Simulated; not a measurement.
Method: DFT PBE, scalar-relativistic, plane waves, PAW. All cells share a 420 eV cutoff and Γ-centred k meshes spaced about 0.3 Å⁻¹ or finer (0.25 for metals, 2π included). No spin polarisation in the final relaxations.

Temperature and zero-point effects are left out. All come from trial cells, and lower structures may exist.

Question: Order these relaxed structures of ZrNb₂N₃ by energy, lowest first, with the energy over the lowest of them.
A.

```
CELL_PARAMETERS angstrom
1.53198 0.88449 8.23744
-1.53198 0.88449 8.23744
0.00000 -1.76898 8.23744
ATOMIC_POSITIONS crystal
Zr 0.00000 0.00000 0.00000
Nb 0.77709 0.77709 0.77709
Nb 0.22291 0.22291 0.22291
N 0.50000 0.50000 0.50000
N 0.60896 0.60896 0.60896
N 0.39104 0.39104 0.39104
```

B.

```
CELL_PARAMETERS angstrom
-1.57642 2.23273 4.79660
1.57642 -2.23273 4.79660
1.57642 2.23273 -4.79660
ATOMIC_POSITIONS crystal
Zr 0.00000 0.00000 0.00000
Nb 0.67550 0.67550 0.00000
Nb 0.32450 0.32450 0.00000
N 0.83609 0.33609 0.50000
N 0.50000 0.00000 0.50000
N 0.16391 0.66391 0.50000
```

C.

```
CELL_PARAMETERS angstrom
3.01072 0.00000 0.00000
-1.50536 2.60736 0.00000
0.00000 0.00000 8.69571
ATOMIC_POSITIONS crystal
Zr 0.00000 0.00000 0.00000
Nb 0.00000 0.00000 0.33508
Nb 0.00000 0.00000 0.66492
N 0.33333 0.66667 0.17625
N 0.33333 0.66667 0.50000
N 0.33333 0.66667 0.82375
```

Answer: A (0 meV/atom), B (39 meV/atom), C (70 meV/atom). Forms: A R-3m; B Zr and Nb ordered on rock salt sites, Immm; C Zr and Nb ordered on tungsten carbide sites, P-6m2. Counting N atoms around Nb and Zr (those within 1.25 times the shortest such distance or 1.15 times the sum of covalent radii, 1.27 where that leaves under three): A has Zr 6, Nb 6; B has Zr 6, Nb 6; C has Zr 6, Nb 6.

Cells relaxed within their symmetry can be saddle points. Some types were kept out of the candidates beforehand, so the set may lack a known form.

Time and hardware: 6 of the runs behind this (PBE cell relaxation; inputs of 6 atoms) took 15 s to 5.3 min of wall time each (median 64 s), on one thread of Arm Neoverse V1. Launch command: `dft run input.yaml --threads 1 --pin off --max-ram 2560MiB --backend cpu --events-out ev --progress --plain --runs-dir out`. The hosts were shared, and the program was a development build.
